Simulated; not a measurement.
## FeCl₃ in the ReO3-type structure

Computed with an electronic-structure code (plane waves, PAW, 420 eV cutoff): PBE+U (U_eff = 4 eV on Fe 3d), scalar-relativistic, collinear spin, 4×4×4 k-mesh, Gaussian smearing of 0.05 eV. The datasets are the program's generated set soft_2.

```
Fe Cl
1.0
     4.82769    0.00000    0.00000
     0.00000    4.82769    0.00000
     0.00000    0.00000    4.82769
Fe Cl
1 3
Cartesian
  0.0000 0.0000 0.0000
  2.4138 0.0000 0.0000
  0.0000 0.0000 2.4138
  0.0000 2.4138 0.0000
```

The start was a prototype's sites filled with these elements. The Crystallography Open Database lists the compound in space group R-3, so this is a trial structure. The ideal cubic cell shuts out tilts of the octahedra, which such structures often take.

Starting moments: Fe 4.4 μB on each such atom, all parallel.

Two runs on this cell, alike but for how the open shells were started and searched, both converged. The ends of their outputs, energies left out:

Run A:

```
Magnetization: 5.0000 μB (21.0000 up, 16.0000 down)
Absolute magnetization: 5.0015 μB (∫|ρ↑−ρ↓|, with the PAW one-centre terms)
Per-site moments (μB) at R_I (Å): [(4.03169, 0.99571), (0.21132, 0.99571), (0.21132, 0.99571), (0.21132, 0.99571)]
Entropy (-TS):   -0.001763 eV (-0.441 meV/atom)
Fermi energy:    1.437529 eV
--- Stress (GPa, compression-positive) ---
        0.014528       0.000000       0.000000
        0.000000       0.014528       0.000000
        0.000000       0.000000       0.014528
  P = ⅓ Tr σ = 0.0145 GPa (0.145 kbar)
--- Löwdin populations: 4 sites ---
  site symbol       q [e]    m [muB]
     0     Fe     14.5257     4.0218
     1     Cl      7.4346     0.3142
     2     Cl      7.4346     0.3142
     3     Cl      7.4346     0.3142
--- Occupation matrices: 1 shell (run DFT+U table (all-electron-ortho-atomic); ε = 9.21e-3) ---
  Fe0 d_3D up     Tr n = 4.9833  λ = 0.995 0.995 0.998 0.998 0.998  [5× z2 0.20 (T2g 0.60) T2g(0.60)]
  Fe0 d_3D dn     Tr n = 0.9525  λ = 0.144 0.144 0.144 0.260 0.260  [3× xz 0.33 (T2g 1.00) T2g(1.00) | 2× z2 0.50 (Eg 1.00) Eg(1.00)]
```

Run B:

```
Magnetization: 4.8353 μB (20.9176 up, 16.0824 down)
Absolute magnetization: 4.8376 μB (∫|ρ↑−ρ↓|, with the PAW one-centre terms)
Per-site moments (μB) at R_I (Å): [(3.88661, 0.99571), (0.20509, 0.99571), (0.20257, 0.99571), (0.20257, 0.99571)]
Entropy (-TS):   -0.002427 eV (-0.607 meV/atom)
Fermi energy:    1.284314 eV
--- Stress (GPa, compression-positive) ---
        0.432081       0.000000       0.000000
        0.000000       0.323684       0.000000
        0.000000       0.000000       0.323684
  P = ⅓ Tr σ = 0.3598 GPa (3.598 kbar)
--- Löwdin populations: 4 sites ---
  site symbol       q [e]    m [muB]
     0     Fe     14.5893     3.9248
     1     Cl      7.3885     0.2968
     2     Cl      7.4295     0.2917
     3     Cl      7.4295     0.2917
--- Occupation matrices: 1 shell (run DFT+U table (all-electron-ortho-atomic); ε = 2.88e-4) ---
  Fe0 d_3D up     Tr n = 4.9699  λ = 0.983 0.992 0.998 0.998 0.998  [x2-y2 0.75 (Eg 1.00) Eg(1.00) | z2 0.75 (Eg 1.00) Eg(1.00) | 3× xz 0.33 (T2g 1.00) T2g(1.00)]
  Fe0 d_3D dn     Tr n = 1.0390  λ = 0.086 0.086 0.105 0.212 0.550  [2× xz 0.50 (T2g 1.00) T2g(1.00) | yz 1.00 (T2g 1.00) T2g(1.00) | z2 0.75 (Eg 1.00) Eg(1.00) | x2-y2 0.75 (Eg 1.00) Eg(1.00)]
```

(1) Which run ended in a state above the other, and by how much?

(2) How was each started, and what does that suggest?

Answers:

(1) Run A, by 5.0 meV/atom. The Hubbard penalty (U/2) Σ λ(1 − λ), summed over the shells' natural occupations, is 1.54 eV in it and 1.39 eV in the other, beside a total difference of 0.02 eV a cell: the penalty alone would part them further, and bonding wins part of it back. In the program's symmetry labels (of the site's group or the nearest higher one, in the neighbours' frame), the partly filled channel of Fe holds 0.5 in Eg, 0.4 in T2g in the higher state and 0.8 in Eg, 0.3 in T2g in the lower.

(2) The higher one: carried from the relaxation. The lower one: from atoms, default search. That state was reached by 2 of 4 converged starts: from atoms, default search; from atoms, wider search. Convergence alone doesn't show that the lowest state was found, so several starts are run and the lowest energy is kept.

λ are the eigenvalues of the shell's occupation matrix; the brackets give the leading real orbital and the representation of each set, with weights.

The order of the orbitals lowers the symmetry, along an axis that is one of several equivalent ones. Site moments are of spin, integrated over atomic spheres. The k-mesh is coarse, so small energy differences aren't converged.

Time and hardware: 5 of the runs behind this (inputs of 4 to 8 atoms) took 2.9 s to 2.2 min of wall time each (median 43 s), on 2 threads of Arm Neoverse V1. Launch command: `dft run input.yaml --threads 2 --pin off --max-ram 2662MiB --backend cpu --events-out ev --progress --plain --runs-dir out`. The hosts were shared, and the program was a development build.
